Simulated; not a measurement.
An input:

```yaml
crystal:
  lattice:
    - [2.7522346856, 0.0, 0.0]
    - [-1.3761173428, 2.3835051549, 0.0]
    - [0.0, 0.0, 4.4378719525]
  atoms:
    - { symbol: Re, position: [0.3333333333, 0.6666666667, 0.25] }
    - { symbol: Re, position: [0.6666666667, 0.3333333333, 0.75] }
hamiltonian:
  xc: pbesol
  pseudopotentials:
    kind: paw
    paw:
      Re: "pseudopotentials/Re.paw"
basis:
  ecutwfc: 420
  fft_grid_basis: typed
kpoints:
  mp_grid: { grid: [21, 21, 12], shift: [0, 0, 0] }
magnetization:
  spin_polarized: false
scf:
  occupations: { method: fermi_dirac, width: 0.1 }
```

Terminal output

```
Warning: the record states the generating functional pbe (its physics header spells it `PBE`), which answers neither for hamiltonian.xc's functional nor for the pbesol family's — results may be inconsistent (PPs are generated against a specific XC)
Engine: dft, x86_64-unknown-linux-gnu
Pseudopotentials: kind: paw
Pseudopotential: Re, paw, valence charge 15, recommended cutoff 420 eV (normal) 
Functional definition: PBEsol
  exchange = pbesol_x
  correlation = pbesol_c
Crystal: 2 atoms, lattice volume = 29.112 Å³
Basis set: ecut = 420 eV, 573 PW (Γ)
Bands: 19, of which v1, the nominal top of the filled ones, is band 15 counted from 1 (14 counted from 0)
Symmetry: 24 space group operations
Space group: P63/mmc (ITA 194), of the structure as read, at distance tolerance 3.1e-5 Å
k-points: 336 of 5292
Non-local potential: Re, projectors of the file, l = 0: 3, l = 1: 2, l = 2: 2, l = 3: 1
PAW form: soft (Blöchl's): semilocal exchange-correlation on the pseudo side does not see the compensation charge
PAW frozen core: Re, regenerated for the run's functional, and the local potential with it (the file was generated under x = pbe(κ = 0.804, μ = 0.2195149727645171), c = pbe(β = 0.06672455060314922))
PAW one-centre angular grid: Re, 590 points (default); XC on 64 Gauss nodes
Initial density: superposition of atomic densities (neutral atoms: chi_scale 0, normalization atom), corrected by the library's trained network
Initial wavefunctions: pseudopotential atomic-orbital guess
Functional: x = pbesol(κ = 0.804, μ = 0.12345679012345678), c = pbesol(β = 0.046)
SCF iter   1: F=—  HF=-21474.520092 eV  |F-HF|=—  |Δ(HF+E_count)|=         —  Δρ=8.09e-3  dr2=5.71e-3  ethr=1.77e-3  ⟨swp⟩=5.2  Hψ=28512  notcnv=0
SCF iter   2: F=—  HF=-21474.521496 eV  |F-HF|=—  |Δ(HF+E_count)|=   1.40e-3  Δρ=4.76e-3  dr2=2.12e-3  ethr=1.90e-5  ⟨swp⟩=1.4  Hψ=9650  notcnv=0
SCF iter   3: F=—  HF=-21474.522009 eV  |F-HF|=—  |Δ(HF+E_count)|=   5.14e-4  Δρ=2.83e-4  dr2=1.08e-5  ethr=7.06e-6  ⟨swp⟩=1.3  Hψ=7086  notcnv=0
SCF iter   4: F=—  HF=-21474.522005 eV  |F-HF|=—  |Δ(HF+E_count)|=   4.32e-6  Δρ=8.78e-5  dr2=7.61e-7  ethr=3.59e-8  ⟨swp⟩=2.0  Hψ=11183  notcnv=0
iter 5 did not close the SCF: its close was put off for the readings that it lacked (scf_convergence_deferred on its scf_iter line)
SCF iter   5: F=-21474.522005 eV  HF=-21474.522005 eV  |F-HF|=1.03e-8  |Δ(HF+E_count)|=   1.10e-7  Δρ=2.71e-5  dr2=6.94e-8  ethr=2.54e-9  ⟨swp⟩=2.0  Hψ=8610  notcnv=0
SCF iter   6: F=-21474.522005 eV  HF=-21474.522005 eV  |F-HF|=1.01e-9  |Δ(HF+E_count)|=   3.41e-9  Δρ=5.58e-6  dr2=2.71e-9  ethr=2.31e-10  ⟨swp⟩=1.0  Hψ=18725  notcnv=0
SCF 1 converged in 6 iterations: F = -21474.522005 eV  dr2 = 2.71e-9
SCF converged after 6 iterations
Free energy (F): -21474.522005 eV
Harris-Foulkes:  -21474.522005 eV  (|F-HF|=1.01e-9)
Internal energy: -21474.468283 eV  (E = F + TS)
E sigma→0 (E₀):  -21474.495144 eV
Entropy (-TS):   -0.053722 eV (-26.861 meV/atom)
Fermi energy:    24.111322 eV
--- Per-component energies (eV) ---
  E_band       = -139.223120
  E_kinetic    = 1084.327780
  E_local      = -1501.863595  (includes V_loc(G=0)·N_el)
  E_nonlocal   = 101.558978
  E_hartree    = 538.502884
  E_xc         = -803.240480
  E_vxc        = -609.045236  (∫ρ·V_xc dr)
  E_paw        = -17061.893727  (= ΣΔE_a)
  E_vpaw       = -291.205477  (= ΣTr[D̂ρ^β])
  E_aug_tail   = -0.000152  (compensation charges beyond the density's cutoff)
  E_ewald      = -3832.326494
  E_core_change = 0.466523  (= ΣΔE_core)
  E_smearing   = -0.053722  (= −TS)
  E_closure    = 0.000000  (closes the sum)
  Σ components = -21474.522005   (vs F -21474.522005, Δ=0.00e0)
```

Run time: the run behind this (2 atoms in its input) took 9.2 s on one thread (processor not recorded). The program was a development build.
